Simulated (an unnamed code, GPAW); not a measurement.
# Geometry or basis: what sets the conductance of a Ru chain with one N atom in line

Aim: the conductance of a Ru chain with one N atom in line after relaxation, and whether geometry, basis or functional moves it most.

Main program and level: GPAW 26.7.0 and the unnamed code; unnamed-code plane waves; relaxation of the junction with the lead ends held; PAW set soft_1, in the first sound run; inputs show where later runs differ.

## 1. The structure

The cell holds 17 atoms: 16 Ru and 1 N. Its edges and angles: a = 9.000 Å, b = 9.000 Å, c = 37.169 Å, α = 90.0°, β = 90.0°, γ = 90.0°. Regions: left lead, 8 atoms (8 Ru); channel, 1 atom (1 N); right lead, 8 atoms (8 Ru). Vacuum lies along a and b. The structure is stacked along c, and the current runs across the ab planes.

## 2. Relaxation

Transmission follows bond lengths closely, so the atoms between the held lead ends are relaxed first, from a slightly shaken start that lets symmetry break.

Contents of input.yaml:

```yaml
crystal:
  lattice:
    - [9.0, 0.0, 0.0]
    - [0.0, 9.0, 0.0]
    - [0.0, 0.0, 37.1688]
  atoms:
    - { symbol: Ru, position: [0.5, 0.5, 0.030267321] }
    - { symbol: Ru, position: [0.5, 0.5, 0.0908019629] }
    - { symbol: Ru, position: [0.5, 0.5, 0.1513366049] }
    - { symbol: Ru, position: [0.5, 0.5, 0.2118712469] }
    - { symbol: Ru, position: [0.5, 0.5, 0.2724058888] }
    - { symbol: Ru, position: [0.5, 0.5, 0.3329405308] }
    - { symbol: Ru, position: [0.5036708748, 0.5011281043, 0.3930393463] }
    - { symbol: Ru, position: [0.4957991938, 0.4936845958, 0.4540248582] }
    - { symbol: "N", position: [0.4972981097, 0.4970928135, 0.4998208421] }
    - { symbol: Ru, position: [0.4998271799, 0.4924107239, 0.5467368976] }
    - { symbol: Ru, position: [0.493243848, 0.506198747, 0.6070014917] }
    - { symbol: Ru, position: [0.5, 0.5, 0.6670594692] }
    - { symbol: Ru, position: [0.5, 0.5, 0.7275941112] }
    - { symbol: Ru, position: [0.5, 0.5, 0.7881287531] }
    - { symbol: Ru, position: [0.5, 0.5, 0.8486633951] }
    - { symbol: Ru, position: [0.5, 0.5, 0.9091980371] }
    - { symbol: Ru, position: [0.5, 0.5, 0.969732679] }
kpoints:
  mp_grid: { grid: [1, 1, 2] }
hamiltonian:
  xc: pbe
  pseudopotentials: { kind: paw, paw: { folder: soft_1 } }
scf:
  occupations: { method: fermi_dirac, width: 0.1 }
relax:
  f_tol: 0.03
  max_steps: 80
  constraints: [{ sites: [0, 1, 2, 3, 4, 5, 11, 12, 13, 14, 15, 16] }]
```

The run is started by

```sh
$ dft run input.yaml --threads 4 --pin off --max-ram 8192MiB --backend cpu --events-out ev --progress --plain --runs-dir out
```

Numbers of over 12 decimals in the logs are rounded to 6 here.

The log of the run:

```text
Engine: dft, x86_64-unknown-linux-gnu
Pseudopotentials: kind: paw
Pseudopotential: Ru, paw, valence charge 16, recommended cutoff 420 eV (normal), soft_1/Ru.paw
Pseudopotential: N, paw, valence charge 5, recommended cutoff 420 eV (normal), soft_1/N.paw
Functional definition: PBE
  parameter kappa = 0.804
  parameter beta = 0.066725
  exchange = pbe_x(kappa = kappa, mu = beta*pi^2/3)
  correlation = pbe_c(beta = beta)
Crystal: 17 atoms, lattice volume = 3010.673 Å³
Basis set: ecut = 420 eV, 58817 PW (Γ), exchange–correlation on 128×128×500 points (8 copies of the dense FFT grid, shifted against one another)
Bands: 157, of which v1, the nominal top of the filled ones, is band 131 counted from 1 (130 counted from 0)
Symmetry: 1 space group operations
Space group: P1 (ITA 1), of the structure as read, at distance tolerance 1.4e-4 Å
k-points: 2
Non-local potential: Ru, projectors of the file, l = 0: 3, l = 1: 2, l = 2: 2, l = 3: 1
Non-local potential: N, projectors of the file, l = 0: 2, l = 1: 2, l = 2: 1
PAW form: soft (Blöchl's): semilocal exchange-correlation on the pseudo side does not see the compensation charge
PAW one-centre angular grid: Ru, 590 points (default); XC on 64 Gauss nodes
PAW one-centre angular grid: N, 110 points (default); XC on 64 Gauss nodes
Initial density: superposition of atomic densities (neutral atoms: chi_scale 0, normalization atom)
Initial wavefunctions: pseudopotential atomic-orbital guess
Functional: x = pbe(κ = 0.804, μ = 0.219515), c = pbe(β = 0.066725)
SCF iter   1: F=—  HF=-94381.877063 eV  |F-HF|=—  |Δ(HF+E_count)|=         —  Δρ=2.39e-2  dr2=1.75e1  ethr=3.10e-3  ⟨swp⟩=5.5  Hψ=1127  notcnv=0
preconditioner: auto → LDOS  [metal: Δε(μ)=0.033 eV  Ē_g=2.874 eV  σ=0.100 eV  W_gap=0.08  n_scr=312 (ndim 8)  ℏωp=7.7 eV  f_vac=0.736  D(μ)=54.86/eV (n_scr^D=312)  β→1.0]
SCF iter   2: F=—  HF=-94379.038201 eV  |F-HF|=—  |Δ(HF+E_count)|=    2.84e0  Δρ=1.47e-2  dr2=6.21e0  ethr=3.10e-3  ⟨swp⟩=3.0  Hψ=862  notcnv=0
SCF iter   3: F=—  HF=-94378.249707 eV  |F-HF|=—  |Δ(HF+E_count)|=   7.88e-1  Δρ=2.99e-3  dr2=4.04e-1  ethr=2.38e-3  ⟨swp⟩=2.5  Hψ=550  notcnv=0
SCF iter   4: F=—  HF=-94378.215171 eV  |F-HF|=—  |Δ(HF+E_count)|=   3.45e-2  Δρ=7.52e-4  dr2=3.90e-2  ethr=1.55e-4  ⟨swp⟩=2.0  Hψ=471  notcnv=0
SCF iter   5: F=—  HF=-94378.215892 eV  |F-HF|=—  |Δ(HF+E_count)|=   7.21e-4  Δρ=2.34e-4  dr2=4.19e-3  ethr=1.50e-5  ⟨swp⟩=2.0  Hψ=437  notcnv=0
SCF iter   6: F=—  HF=-94378.216771 eV  |F-HF|=—  |Δ(HF+E_count)|=   8.79e-4  Δρ=1.34e-4  dr2=1.53e-3  ethr=1.61e-6  ⟨swp⟩=2.0  Hψ=447  notcnv=0
SCF iter   7: F=—  HF=-94378.216841 eV  |F-HF|=—  |Δ(HF+E_count)|=   6.95e-5  Δρ=5.21e-5  dr2=2.93e-4  ethr=5.86e-7  ⟨swp⟩=2.0  Hψ=414  notcnv=0
SCF iter   8: F=-94378.216860 eV  HF=-94378.216867 eV  |F-HF|=6.78e-6  |Δ(HF+E_count)|=   2.62e-5  Δρ=1.26e-5  dr2=8.67e-6  ethr=8.62e-9  ⟨swp⟩=3.0  Hψ=1172  notcnv=0
SCF 1 converged in 8 iterations: F = -94378.216860 eV  dr2 = 8.67e-6
  greatest PAW one-centre occupation: 1.000 electrons in one spin orbital (limit 2), on the Ru atom at site 10 (counted from 0), in its partial waves of l = 0
relax step   1: F+E_penalty+E_count = -94378.21685995 eV  Δ(F+E_penalty+E_count) = +0.000e0 eV  max|allowed force component| = 2.980e0 eV/Å  Δτ_max = 0.0000 Å  (8 SCF iters, dr2 threshold 2.25e-5 eV, accepted)
Initial density: handed on by an earlier stage of this run
Initial wavefunctions: those handed on with the density
iter 1 solved again at ethr=7.26e-5 eV; its pass at ethr=3.10e-3 eV (dr2=1.89e-1 eV) is discarded
SCF iter   1: F=—  HF=-94378.414637 eV  |F-HF|=—  |Δ(HF+E_count)|=         —  Δρ=2.12e-3  dr2=1.56e-1  ethr=7.26e-5  ⟨swp⟩=1.0  Hψ=990  notcnv=0
preconditioner: auto → LDOS  [metal: Δε(μ)=0.023 eV  Ē_g=2.949 eV  σ=0.100 eV  W_gap=0.06  n_scr=312 (ndim 8)  ℏωp=7.8 eV  f_vac=0.756  D(μ)=56.09/eV (n_scr^D=328)  β→1.0]
SCF iter   2: F=—  HF=-94378.406662 eV  |F-HF|=—  |Δ(HF+E_count)|=   7.97e-3  Δρ=9.59e-4  dr2=3.40e-2  ethr=5.96e-5  ⟨swp⟩=2.0  Hψ=583  notcnv=0
SCF iter   3: F=—  HF=-94378.401452 eV  |F-HF|=—  |Δ(HF+E_count)|=   5.21e-3  Δρ=4.18e-4  dr2=8.09e-3  ethr=1.30e-5  ⟨swp⟩=2.0  Hψ=543  notcnv=0
SCF iter   4: F=—  HF=-94378.400399 eV  |F-HF|=—  |Δ(HF+E_count)|=   1.05e-3  Δρ=1.31e-4  dr2=1.21e-3  ethr=3.10e-6  ⟨swp⟩=2.0  Hψ=447  notcnv=0
SCF iter   5: F=—  HF=-94378.400316 eV  |F-HF|=—  |Δ(HF+E_count)|=   8.25e-5  Δρ=5.33e-5  dr2=1.59e-4  ethr=4.62e-7  ⟨swp⟩=2.0  Hψ=447  notcnv=0
SCF iter   6: F=-94378.400292 eV  HF=-94378.400318 eV  |F-HF|=2.64e-5  |Δ(HF+E_count)|=   1.65e-6  Δρ=2.30e-5  dr2=3.42e-5  ethr=3.83e-8  ⟨swp⟩=2.0  Hψ=1079  notcnv=0
SCF 2 converged in 6 iterations: F = -94378.400292 eV  dr2 = 3.42e-5
relax step   2: F+E_penalty+E_count = -94378.40029152 eV  Δ(F+E_penalty+E_count) = -1.834e-1 eV  max|allowed force component| = 1.583e0 eV/Å  Δτ_max = 0.0755 Å  (6 SCF iters, dr2 threshold 1.00e-4 eV, accepted)
iter 1 solved again at ethr=2.74e-4 eV; its pass at ethr=3.10e-3 eV (dr2=7.15e-1 eV) is discarded
SCF iter   1: F=—  HF=-94378.773906 eV  |F-HF|=—  |Δ(HF+E_count)|=         —  Δρ=4.78e-3  dr2=7.03e-1  ethr=2.74e-4  ⟨swp⟩=1.0  Hψ=1085  notcnv=0
preconditioner: auto → LDOS  [metal: Δε(μ)=0.044 eV  Ē_g=2.920 eV  σ=0.100 eV  W_gap=0.11  n_scr=312 (ndim 8)  ℏωp=7.8 eV  f_vac=0.755  D(μ)=55.13/eV (n_scr^D=312)  β→1.0]
SCF iter   2: F=—  HF=-94378.715574 eV  |F-HF|=—  |Δ(HF+E_count)|=   5.83e-2  Δρ=2.39e-3  dr2=1.73e-1  ethr=2.69e-4  ⟨swp⟩=3.0  Hψ=588  notcnv=0
SCF iter   3: F=—  HF=-94378.678650 eV  |F-HF|=—  |Δ(HF+E_count)|=   3.69e-2  Δρ=7.80e-4  dr2=2.57e-2  ethr=6.62e-5  ⟨swp⟩=2.0  Hψ=592  notcnv=0
SCF iter   4: F=—  HF=-94378.675153 eV  |F-HF|=—  |Δ(HF+E_count)|=   3.50e-3  Δρ=2.46e-4  dr2=3.37e-3  ethr=9.84e-6  ⟨swp⟩=2.0  Hψ=464  notcnv=0
SCF iter   5: F=—  HF=-94378.674766 eV  |F-HF|=—  |Δ(HF+E_count)|=   3.87e-4  Δρ=8.58e-5  dr2=4.15e-4  ethr=1.29e-6  ⟨swp⟩=2.0  Hψ=492  notcnv=0
SCF iter   6: F=-94378.674821 eV  HF=-94378.674858 eV  |F-HF|=3.66e-5  |Δ(HF+E_count)|=   9.20e-5  Δρ=3.59e-5  dr2=7.71e-5  ethr=3.83e-8  ⟨swp⟩=3.0  Hψ=1137  notcnv=0
SCF 3 converged in 6 iterations: F = -94378.674821 eV  dr2 = 7.71e-5
relax step   3: F+E_penalty+E_count = -94378.67482133 eV  Δ(F+E_penalty+E_count) = -2.745e-1 eV  max|allowed force component| = 7.110e-1 eV/Å  Δτ_max = 0.1967 Å  (6 SCF iters, dr2 threshold 1.00e-4 eV, accepted)
[...]
relax step   4: F+E_penalty+E_count = -94378.81947822 eV  Δ(F+E_penalty+E_count) = -1.447e-1 eV  max|allowed force component| = 7.729e-1 eV/Å  Δτ_max = 0.1999 Å  (7 SCF iters, dr2 threshold 1.00e-4 eV, accepted)
[...]
relax step   5: F+E_penalty+E_count = -94378.93078824 eV  Δ(F+E_penalty+E_count) = -1.113e-1 eV  max|allowed force component| = 5.924e-1 eV/Å  Δτ_max = 0.1977 Å  (6 SCF iters, dr2 threshold 1.00e-4 eV, accepted)
[...]
relax step   6: F+E_penalty+E_count = -94378.97657834 eV  Δ(F+E_penalty+E_count) = -4.579e-2 eV  max|allowed force component| = 4.066e-2 eV/Å  Δτ_max = 0.1265 Å  (6 SCF iters, dr2 threshold 1.00e-4 eV, accepted)
[...]
relax step   7: F+E_penalty+E_count = -94378.97658481 eV  Δ(F+E_penalty+E_count) = -6.469e-6 eV  max|allowed force component| = 4.096e-2 eV/Å  Δτ_max = 0.0000 Å  (5 SCF iters, accepted)
[...]
relax step   8: F+E_penalty+E_count = -94378.97762054 eV  Δ(F+E_penalty+E_count) = -1.036e-3 eV  max|allowed force component| = 3.279e-2 eV/Å  Δτ_max = 0.0309 Å  (8 SCF iters, accepted)
SCF iter   1: F=—  HF=-94378.979146 eV  |F-HF|=—  |Δ(HF+E_count)|=         —  Δρ=5.84e-4  dr2=9.69e-3  ethr=5.87e-5  ⟨swp⟩=2.5  Hψ=565  notcnv=0
preconditioner: auto → LDOS  [metal: Δε(μ)=0.036 eV  Ē_g=2.847 eV  σ=0.100 eV  W_gap=0.09  n_scr=312 (ndim 8)  ℏωp=7.8 eV  f_vac=0.754  D(μ)=53.06/eV (n_scr^D=304)  β→1.0]
SCF iter   2: F=—  HF=-94378.978345 eV  |F-HF|=—  |Δ(HF+E_count)|=   8.01e-4  Δρ=3.33e-4  dr2=2.96e-3  ethr=3.71e-6  ⟨swp⟩=2.0  Hψ=588  notcnv=0
SCF iter   3: F=—  HF=-94378.977658 eV  |F-HF|=—  |Δ(HF+E_count)|=   6.87e-4  Δρ=8.76e-5  dr2=3.02e-4  ethr=1.14e-6  ⟨swp⟩=2.0  Hψ=571  notcnv=0
SCF iter   4: F=—  HF=-94378.977627 eV  |F-HF|=—  |Δ(HF+E_count)|=   3.11e-5  Δρ=2.55e-5  dr2=3.26e-5  ethr=1.16e-7  ⟨swp⟩=2.0  Hψ=447  notcnv=0
SCF iter   5: F=—  HF=-94378.977951 eV  |F-HF|=—  |Δ(HF+E_count)|=   3.24e-4  Δρ=8.35e-6  dr2=3.04e-6  ethr=1.25e-8  ⟨swp⟩=2.5  Hψ=612  notcnv=0
SCF iter   6: F=—  HF=-94378.977952 eV  |F-HF|=—  |Δ(HF+E_count)|=   1.31e-6  Δρ=3.40e-6  dr2=5.61e-7  ethr=1.16e-9  ⟨swp⟩=2.0  Hψ=471  notcnv=0
SCF iter   7: F=-94378.977952 eV  HF=-94378.977952 eV  |F-HF|=1.53e-8  |Δ(HF+E_count)|=   1.04e-7  Δρ=1.02e-6  dr2=5.03e-8  ethr=3.83e-11  ⟨swp⟩=3.0  Hψ=1171  notcnv=0
SCF 9 converged in 7 iterations: F = -94378.977952 eV  dr2 = 5.03e-8
relax step   9: F+E_penalty+E_count = -94378.97795205 eV  Δ(F+E_penalty+E_count) = -3.315e-4 eV  max|allowed force component| = 2.301e-2 eV/Å  Δτ_max = 0.0268 Å  (7 SCF iters, accepted)
SCF converged after 7 iterations
Free energy (F): -94378.977952 eV
Harris-Foulkes:  -94378.977952 eV  (|F-HF|=1.53e-8)
Internal energy: -94377.269381 eV  (E = F + TS)
E sigma→0 (E₀):  -94378.123667 eV
Entropy (-TS):   -1.708571 eV (-100.504 meV/atom)
Fermi energy:    -2.951989 eV
--- Per-component energies (eV) ---
  E_band       = -7390.460913
  E_kinetic    = 7434.035398
  E_local      = -83471.315073  (includes V_loc(G=0)·N_el)
  E_nonlocal   = 6767.311994
  E_hartree    = 34971.408716
  E_xc         = -2697.649137
  E_vxc        = -3400.728867  (∫ρ·V_xc dr)
  E_paw        = -56194.689718  (= ΣΔE_a)
  E_vpaw       = -4662.597986  (= ΣTr[D̂ρ^β])
  E_aug_tail   = 0.011756  (compensation charges beyond the density's cutoff)
  E_ewald      = -1186.383318
  E_smearing   = -1.708571  (= −TS)
  E_closure    = -0.000000  (closes the sum)
  Σ components = -94378.977952   (vs F -94378.977952, Δ=0.00e0)
--- Forces (eV/Å), atoms counted from 1 ---
  atom   1  Ru     0.00692181    -0.00255545     0.17518468
  atom   2  Ru    -0.02196032     0.00833838    -0.05988297
  atom   3  Ru     0.00614969    -0.00258663    -0.01970451
  atom   4  Ru     0.02623646    -0.00979907    -0.03560555
  atom   5  Ru     0.11573137    -0.04310471     0.24339079
  atom   6  Ru    -0.18043143     0.07042678     0.74060249
  atom   7  Ru    -0.00801410    -0.00037658     0.02264486
  atom   8  Ru     0.01101579    -0.00506662    -0.00454055
  atom   9  N      0.00078651     0.00551463    -0.00157986
  atom  10  Ru    -0.01109733    -0.00041397     0.00660404
  atom  11  Ru     0.00893850    -0.00511997    -0.02300618
  atom  12  Ru     0.17876931    -0.06815212    -0.74002967
  atom  13  Ru    -0.11532940     0.04609359    -0.24516141
  atom  14  Ru    -0.02713595     0.01075076     0.03707623
  atom  15  Ru    -0.00529533     0.00174236     0.01906576
  atom  16  Ru     0.02157038    -0.00837230     0.06030780
  atom  17  Ru    -0.00685002     0.00267283    -0.17535029
  max |Σ_I F_I| component: 1.57e-5 eV/Å
--- Relaxed structure (9 steps of the walk, 9 accepted, 0 SCFs on fresh bases) ---
  F+E_penalty+E_count = -94378.97795205 eV   max|allowed force component| = 2.301e-2 eV/Å
  atoms:
    - { symbol: Ru, position: [0.5, 0.5, 0.030267] }
    - { symbol: Ru, position: [0.5, 0.5, 0.090802] }
    - { symbol: Ru, position: [0.5, 0.5, 0.151337] }
    - { symbol: Ru, position: [0.5, 0.5, 0.2118712469] }
    - { symbol: Ru, position: [0.5, 0.5, 0.272406] }
    - { symbol: Ru, position: [0.5, 0.5, 0.332941] }
    - { symbol: Ru, position: [0.547928, 0.482096, 0.394033] }
    - { symbol: Ru, position: [0.459946, 0.515898, 0.451747] }
    - { symbol: N, position: [0.499810, 0.500273, 0.500019] }
    - { symbol: Ru, position: [0.539901, 0.485450, 0.548289] }
    - { symbol: Ru, position: [0.451849, 0.519088, 0.606008] }
    - { symbol: Ru, position: [0.5, 0.5, 0.667059] }
    - { symbol: Ru, position: [0.5, 0.5, 0.727594] }
    - { symbol: Ru, position: [0.5, 0.5, 0.788129] }
    - { symbol: Ru, position: [0.5, 0.5, 0.848663] }
    - { symbol: Ru, position: [0.5, 0.5, 0.909198] }
    - { symbol: Ru, position: [0.5, 0.5, 0.969732679] }
```

It took 93 s on 4 threads of Intel Xeon Platinum 8375C at 2.90GHz (Ice Lake), shared host; peak memory 4.3 GiB.

This run has no spin polarisation although its electron count is odd.

Relaxation path:

| step | energy less that of the first step (eV) | largest force component (eV/Å) |
| --- | --- | --- |
| 1 | 0.0000 | 2.9798 |
| 2 | -0.1834 | 1.5827 |
| 3 | -0.4580 | 0.7110 |
| 4 | -0.6026 | 0.7729 |
| 5 | -0.7139 | 0.5924 |
| 6 | -0.7597 | 0.0407 |
| 7 | -0.7597 | 0.0410 |
| 8 | -0.7608 | 0.0328 |
| 9 | -0.7611 | 0.0230 |

The atoms that moved most (Å):

| atom | dx | dy | dz | length |
| --- | --- | --- | --- | --- |
| Ru7 | 0.398 | -0.171 | 0.037 | 0.435 |
| Ru11 | -0.373 | 0.116 | -0.037 | 0.392 |
| Ru8 | -0.323 | 0.200 | -0.085 | 0.389 |
| Ru10 | 0.361 | -0.063 | 0.058 | 0.371 |
| N9 | 0.023 | 0.029 | 0.007 | 0.037 |

This step gave:

```
free energy         : -94378.9780 eV
smearing term TS    : 1.709 eV
symmetry operations : 1
```

The relaxation lowered the energy of the cell by 0.761 eV.

[end of part 1 of 3]

[Logs are printed without paths, hosts, clocks, repeated set-up lines and the standing remarks that a program may print on its own settings, such as how far it seeks lower states.]

[Hosts, paths, dates, database ids (printed as entryN), source tags and the programs' standing remarks are cut or masked in the printed files.]
